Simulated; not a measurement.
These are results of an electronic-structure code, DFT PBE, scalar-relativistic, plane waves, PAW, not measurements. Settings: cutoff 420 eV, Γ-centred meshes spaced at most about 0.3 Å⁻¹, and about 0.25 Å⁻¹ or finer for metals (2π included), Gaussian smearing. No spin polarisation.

These are static total energies at zero pressure.

Two relaxed structures of W₂Br₃F₂:

1.

```
W Br F
1.0
     4.02413    0.00000    0.00000
     0.00000   13.71523    0.00000
     0.00000    0.00000    8.32133
W Br F
4 6 4
Direct
  0.50000 0.41860 0.06760
  0.00000 0.08140 0.93240
  0.50000 0.58140 0.06760
  0.00000 0.91860 0.93240
  0.50000 0.50000 0.35431
  0.00000 0.00000 0.64569
  0.50000 0.65052 0.79512
  0.00000 0.15052 0.20488
  0.50000 0.34948 0.79512
  0.00000 0.84948 0.20488
  0.00000 0.39470 0.08604
  0.50000 0.10530 0.91396
  0.00000 0.60530 0.08604
  0.50000 0.89470 0.91396
```

2.

```
W Br F
1.0
     6.39805   -1.87032    0.00000
     6.39805    1.87032    0.00000
    -1.40113    0.00000    6.48666
W Br F
2 3 2
Direct
  0.92207 0.92207 0.55612
  0.07793 0.07793 0.44388
  0.67999 0.67999 0.70681
  0.00000 0.00000 0.00000
  0.32001 0.32001 0.29319
  0.42585 0.42585 0.69066
  0.57415 0.57415 0.30934
```

Task: Which form is favoured at zero pressure, and by what margin per atom?

Result: Cell 1 is lower, by 167 meV/atom. Cell 1 has space group Pmmn (No. 59), 32.8 Å³/atom and no gap on its mesh; cell 2 has space group C2/m (No. 12), 22.2 Å³/atom and no gap. Counting Br or F atoms around W (for each partner element, those within 1.25 times its shortest distance or 1.15 times the sum of covalent radii, where it is the nearest in units of that sum or under 1.3), cell 1 has W 4 and cell 2 has W 5. In cell 1, W has 2 F at 2.04 Å, 1 W at 2.23 Å, 1 Br at 2.46 Å and 1 Br at 2.63 Å; Br on a site of symmetry mm2 has 2 W at 2.63 Å; around F lie 2 W at 2.04 Å; 1 more site not described. In cell 2, W has 2 F at 2.07 Å, 1 W at 2.27 Å, 2 Br at 2.70 Å and 1 Br at 2.90 Å; around Br on a site of symmetry m lie 1 F at 2.70 Å and 2 W at 2.70 Å; around F lie 2 W at 2.07 Å and 3 Br at 2.70–2.79 Å; 1 more site not described. Both come from invented guesses.

Weakly bound directions are ill-defined at this level, which has no dispersion term (Pmmn), and this can change margins and order among such cells. Spin–orbit coupling, which can matter for W, is left out. In C2/m an odd number of electrons in the primitive cell allows no gap without spin; a larger cell or a magnetic state could open one. A magnetic state wasn't ruled out in cells without spin, among them Pmmn, C2/m. Cells relaxed within their symmetry can be saddle points.
